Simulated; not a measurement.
This K4ScTl3 structure is the end of a relaxation. The cell was found from a structure generator's guess, not taken from experiment.

Level of theory: DFT PBE, scalar-relativistic, plane waves, PAW. Cutoff 420 eV, Γ-centred mesh, Gaussian smearing, no spin polarisation.

```yaml
crystal:
  lattice:
    - [-4.29043, 4.29043, 4.29043]
    - [4.29043, -4.29043, 4.29043]
    - [4.29043, 4.29043, -4.29043]
  atoms:
    - { symbol: K, position: [0.50000, 0.50000, 0.50000] }
    - { symbol: K, position: [0.00000, 0.00000, 0.50000] }
    - { symbol: K, position: [0.00000, 0.50000, 0.00000] }
    - { symbol: K, position: [0.50000, 0.00000, 0.00000] }
    - { symbol: Sc, position: [0.00000, 0.00000, 0.00000] }
    - { symbol: Tl, position: [0.00000, 0.50000, 0.50000] }
    - { symbol: Tl, position: [0.50000, 0.00000, 0.50000] }
    - { symbol: Tl, position: [0.50000, 0.50000, 0.00000] }
```

Formation energies are uncorrected and refer to the elements' standard structures at the same level.

Problem. Find its symmetry and describe it.

Solution. Im-3m (No. 229). Conventional cell: a = 8.581 Å. K has 2 Sc at 3.72 Å, 6 Tl at 3.72 Å and 6 K at 4.29 Å; around Sc lie 8 K at 3.72 Å and 6 Tl at 4.29 Å; Tl is surrounded by 8 K at 3.72 Å, 2 Sc at 4.29 Å and 4 Tl at 4.29 Å.

Problem. How far does it lie from the elements in energy?

Solution. +0.27 eV/atom. It can't be a ground state, since the elements alone are lower.

Problem. Is it a metal?

Solution. Yes, bands cross the Fermi level on the 6×6×6 mesh.

The last run used a 6×6×6 mesh for its 8-atom cell and Gaussian smearing of 0.10 eV. These runs have no spin–orbit coupling, which can matter for Tl. A structure relaxed within its symmetry needn't be a true minimum. Another cell of the same search, in P1, lies 248 meV/atom lower, so this cell isn't the stable form at this level.

Wall time of the runs with 8 atoms in the input, where recorded: PBE single point, 55 s; PBE cell relaxation (3 runs), 52 s to 19 min each. They ran on one thread of Intel Xeon at 2.7 GHz. Launch command: `dft run input.yaml --threads 1 --pin off --max-ram 2560MiB --backend cpu --events-out ev --progress --plain --runs-dir out`. The times give a sense of scale, and aren't a controlled comparison. The hosts were shared with other jobs. The program was a development build.
